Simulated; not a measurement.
**CsCl (rocksalt): equation of state and elastic constants**

One table from this session's results is given with a row withheld; the runs are named, their logs left out.

Computed with an electronic-structure code (DFT r²SCAN, scalar-relativistic, plane waves, PAW, unless a step's input says otherwise).

1 further run of the same task is left out (set aside as unsound or not needed).

### The system as given

The structure is cubic, space group Fm-3m (No. 225). The conventional cell has a = 7.006 Å, b = 7.006 Å, c = 7.006 Å, α = 90.00°, β = 90.00°, γ = 90.00°. Cs (site symmetry m-3m) has 6 Cl at 3.50 Å as nearest neighbours. Around Cl (site symmetry m-3m) lie 6 Cs at 3.50 Å.

Coordinates:

```
Cs Cl
1.0
     0.00000    3.50292    3.50292
     3.50292    0.00000    3.50292
     3.50292    3.50292    0.00000
Cs Cl
1 1
Direct
  0.50000 0.50000 0.50000
  0.00000 0.00000 0.00000
```

This cell comes from an earlier session at r²SCAN: 42.983 Å³/atom at 0.00 GPa, on a 6×6×6 mesh.

Volume factors to run: 0.980, 1.020, 0.960, 1.040, 1.070.

The first run:

input.yaml reads:

```yaml
crystal:
  lattice:
    - [0.0, 3.4794132333, 3.4794132333]
    - [3.4794132333, 0.0, 3.4794132333]
    - [3.4794132333, 3.4794132333, 0.0]
  atoms:
    - { symbol: Cs, position: [0.5, 0.5, 0.5] }
    - { symbol: Cl, position: [0.0, 0.0, 0.0] }
basis:
  ecutwfc: 500
  ecutrho_ratio: 4
kpoints:
  mp_grid: { grid: [6, 6, 6] }
hamiltonian:
  xc: r2scan
scf:
  occupations: { method: gaussian, width: 0.05 }
output:
  forces: true
  stress: true
  eigenvalues: true
```

Run with:

```
> dft run input.yaml --threads 2 --pin off --max-ram 2662MiB --backend cpu --events-out ev --progress --plain --runs-dir out
```

Steps of the session up to this table: Scaling the volume by 0.980; Volume × 1.020; Scaling the volume by 0.960; Scaling the volume by 1.040; Scaling the volume by 1.070.

One of the session's tables, all rows but one given; the rest of the session is left out.

It belongs to the step «The fit». 

```
volume (Å³/atom)  energy (meV/atom)  pressure (GPa)  gap (eV)
          41.263               3.39            0.65      5.58
          42.123               0.82            0.31      5.54
          42.983               0.00            0.00      5.48
          43.842               0.71           -0.26      5.43
          44.702                  ?               ?         ?
          45.991               8.08           -0.81      5.30
```

Estimate the missing values for volume (Å³/atom) = 44.702.

Worked estimate for «energy (meV/atom)». A straight line through the neighbours (43.842, 0.71) and (45.991, 8.08) gives 0.71 + (8.08 − 0.71) × (44.702 − 43.842) / (45.991 − 43.842) = 3.66; a parabola fitted to 3 rows on both sides gives 2.70.

The run gave: energy (meV/atom): 2.78; pressure (GPa): -0.50; gap (eV): 5.38. In «energy (meV/atom)» the line misses by +0.88 and the parabola by -0.08.

Wall time of the runs with 2 atoms in the input, where recorded: r2SCAN single point (6 runs), 1.8 to 9.7 s each; r2SCAN elastic-constant run, 17 s. They ran on 2 threads of Arm Neoverse V2. This isn't a like-for-like benchmark. The hosts were shared, and the program was a development build.
